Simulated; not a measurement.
**SbS2NF6: from a trial structure to a relaxed crystal**

All numbers below come from an electronic-structure code, DFT PBEsol, scalar-relativistic, plane waves, PAW. Cutoff 420 eV, Γ-centred k mesh, Gaussian smearing, no spin polarisation in the final step.

SbS2NF6 was placed on the sites of a reported K2NaCrF6 cell (Fm-3m, No. 225), with Sb in place of Na, N in place of Cr, S in place of K, at a guessed volume.

```yaml
crystal:
  lattice:
    - [0.00000, 4.46637, 4.46637]
    - [4.46637, 0.00000, 4.46637]
    - [4.46637, 4.46637, 0.00000]
  atoms:
    - { symbol: Sb, position: [0.50000, 0.50000, 0.50000] }
    - { symbol: S, position: [0.25000, 0.25000, 0.25000] }
    - { symbol: S, position: [0.75000, 0.75000, 0.75000] }
    - { symbol: N, position: [0.00000, 0.00000, 0.00000] }
    - { symbol: F, position: [0.77070, 0.22930, 0.22930] }
    - { symbol: F, position: [0.22930, 0.77070, 0.22930] }
    - { symbol: F, position: [0.22930, 0.77070, 0.77070] }
    - { symbol: F, position: [0.77070, 0.22930, 0.77070] }
    - { symbol: F, position: [0.22930, 0.22930, 0.77070] }
    - { symbol: F, position: [0.77070, 0.77070, 0.22930] }
```

Cell and atoms relax at zero pressure; the relaxation can't lower the symmetry of the start. After a coarse first stage the cell is made exact in the group found at 0.06 Å.

Energies over the elements count from the elements' standard structures at the same level (F₂, N₂ as molecules), with no empirical corrections.

(1) What does it relax into?

(2) What are its volume, energy, density and gap?

## Answers

(1) It keeps Fm-3m (No. 225). Conventional cell: a = 8.543 Å. Around Sb lie 6 F at 1.93 Å; around S lie 12 F at 3.03 Å; around N lie 6 F at 2.35 Å; F is coordinated by 1 Sb at 1.93 Å.

```cif
data_structure
_symmetry_space_group_name_H-M 'Fm-3m'
_symmetry_Int_Tables_number 225
_cell_length_a 8.5432
_cell_length_b 8.5432
_cell_length_c 8.5432
_cell_angle_alpha 90.000
_cell_angle_beta 90.000
_cell_angle_gamma 90.000
_cell_volume 623.53
loop_
_atom_site_label
_atom_site_type_symbol
_atom_site_symmetry_multiplicity
_atom_site_Wyckoff_symbol
_atom_site_fract_x
_atom_site_fract_y
_atom_site_fract_z
_atom_site_occupancy
Sb1 Sb 4 b 0.50000 0.00000 0.00000 1
S1 S 8 c 0.25000 0.75000 0.75000 1
N1 N 4 a 0.00000 0.00000 0.00000 1
F1 F 24 e 0.27459 0.00000 0.00000 1
```

(2) The volume per atom is 15.6 Å³. The density is 3.3 g/cm³. The energy over the elements is 0.03 eV/atom. The gap on the 8×8×8 mesh is 0 eV (a metal).

The final run used a 8×8×8 mesh on its 10-atom cell and 0.10 eV smearing. For metals, differences of a few meV/atom aren't resolved. Weakly bound directions are ill-defined at this level, which has no dispersion term. Spin–orbit coupling is left out. Symmetry constrained the relaxation, so the result can be a saddle point. The steps took about 2.1 core-minutes in all.